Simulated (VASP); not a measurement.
BiTeI, 3 atoms in the cell. The structure is trigonal, space group P3m1 (No. 156). Conventional cell: a = 4.339 Å, b = 4.339 Å, c = 6.854 Å, α = 90.00°, β = 90.00°, γ = 120.00°. Bi (site symmetry 3m) is surrounded by 3 Te at 3.05 Å and 3 I at 3.30 Å. Te (site symmetry 3m) is surrounded by 3 Bi at 3.05 Å. Around I (site symmetry 3m) lie 3 Bi at 3.30 Å. The cell was built by a generator and needn't be a form met in nature.

```yaml
Program: VASP 6.6.1
Task: single point
Functional: HSE06
Potentials_or_basis: VASP PAW PBE potentials, release 64 (Bi_d, Te, I)
Cutoff: 400 eV
k_mesh: 4 × 4 × 2
Occupations: gaussian, width 0.01 eV
Spin: no spin polarisation
Grid_for_exact_exchange_PRECFOCK: Fast
Screening_parameter: 0.2 1/A
Further_INCAR_settings: ALGO = Normal; EDIFF = 1e-06
```

Potentials or basis: VASP PAW PBE potentials, release 64 (Bi_d, Te, I).

Command:

```console
$ cat potpaw_PBE.64/Bi_d/POTCAR potpaw_PBE.64/Te/POTCAR potpaw_PBE.64/I/POTCAR > POTCAR
$ cp INCAR.step1 INCAR
$ mpirun -np 1 vasp_std > vasp.out
$ cp INCAR.step2 INCAR
$ mpirun -np 1 vasp_std > vasp.out
```

Hardware: 1 thread of Intel(R) Xeon(R) Platinum 8488C (Sapphire Rapids) (shared host).

Task: How long does it take, and how much memory?

Result: Wall time 3.4 min on 1 thread of Intel(R) Xeon(R) Platinum 8488C (Sapphire Rapids), on a shared host, peak memory 0.3 GiB. Counts: scf iterations 11, k points 8.
